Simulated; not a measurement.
Molecular dynamics on a 1×1×1 supercell (3 atoms) of K₂Te (antifluorite), relaxed with r2SCAN. Forces come from PBE in a PAW code: a Langevin thermostat at fixed volume, 1700 K, steps of 2 fs. Spin polarisation is off, nuclei are classical, and the run is far too short for thermal averages.

```yaml
crystal:
  lattice:
    - [0.0, 4.0908734457, 4.0908734457]
    - [4.0908734457, 0.0, 4.0908734457]
    - [4.0908734457, 4.0908734457, 0.0]
  atoms:
    - { symbol: Te, position: [0.0, 0.0, 0.0] }
    - { symbol: K, position: [0.25, 0.25, 0.25] }
    - { symbol: K, position: [0.75, 0.75, 0.75] }
kpoints:
  mp_grid: { grid: [4, 4, 4] }
hamiltonian:
  xc: pbe
scf:
  occupations: { method: fermi_dirac, width: 0.146 }
md:
  ensemble: nvt_langevin
  temperature: 1700
  timestep: 2.0
  n_steps: 20
  initial_velocities: maxwell_boltzmann
  seed: 3373
```

Run as `dft run input.yaml --threads 4 --pin off --max-ram 3686MiB --backend cpu --events-out ev --progress --plain --runs-dir out`. It took 41 s on 4 threads of Arm Neoverse V1, on a shared host; peak host memory 0.48 GiB.

Q: How do temperature and energy develop?

A: The temperature starts at 1133 K, is lowest at step 19 (745 K, 38 fs) and ends at 973 K. The thermostat hasn't had time to restore it. The atoms start on their lattice sites with kinetic energy alone, so much of it first passes into potential energy. The first value is 2/3 of the setting, since velocities are drawn without the motion of the centre of mass and T is counted over all atoms. 
```
step  t (fs)  T (K)  free energy F from step 0 (meV/atom)  kinetic energy (meV/atom)  largest force (eV/Å)
   0       0   1133                                   0.0                      146.5                  0.00
   1       2   1068                                   0.2                      138.0                  0.04
   2       4   1321                                   1.0                      170.8                  0.08
   3       6   1119                                   2.2                      144.6                  0.12
   4       8    996                                   3.8                      128.8                  0.15
   5      10   1050                                   5.6                      135.7                  0.19
   6      12    957                                   7.8                      123.7                  0.22
   7      14   1077                                   9.9                      139.2                  0.25
   8      16   1247                                  12.3                      161.2                  0.28
   9      18    802                                  14.7                      103.7                  0.30
  10      20    971                                  17.0                      125.5                  0.32
  11      22   1068                                  19.9                      138.1                  0.35
  12      24   1060                                  22.9                      137.0                  0.37
  13      26    969                                  25.9                      125.3                  0.39
  14      28   1190                                  29.4                      153.8                  0.42
  15      30   1148                                  33.3                      148.4                  0.45
  16      32   1099                                  37.1                      142.1                  0.47
  17      34    884                                  40.6                      114.2                  0.50
  18      36    806                                  43.8                      104.1                  0.54
  19      38    745                                  46.9                       96.3                  0.59
  20      40    973                                  49.5                      125.8                  0.62
```

Positions (Å) and forces (eV/Å) at step 20:
```
Te  -0.054   0.103   0.127     0.368  -0.058  -0.499
K    2.308   2.032   1.830    -0.377  -0.159   0.333
K    6.098   6.060   6.054     0.008   0.217   0.166
```
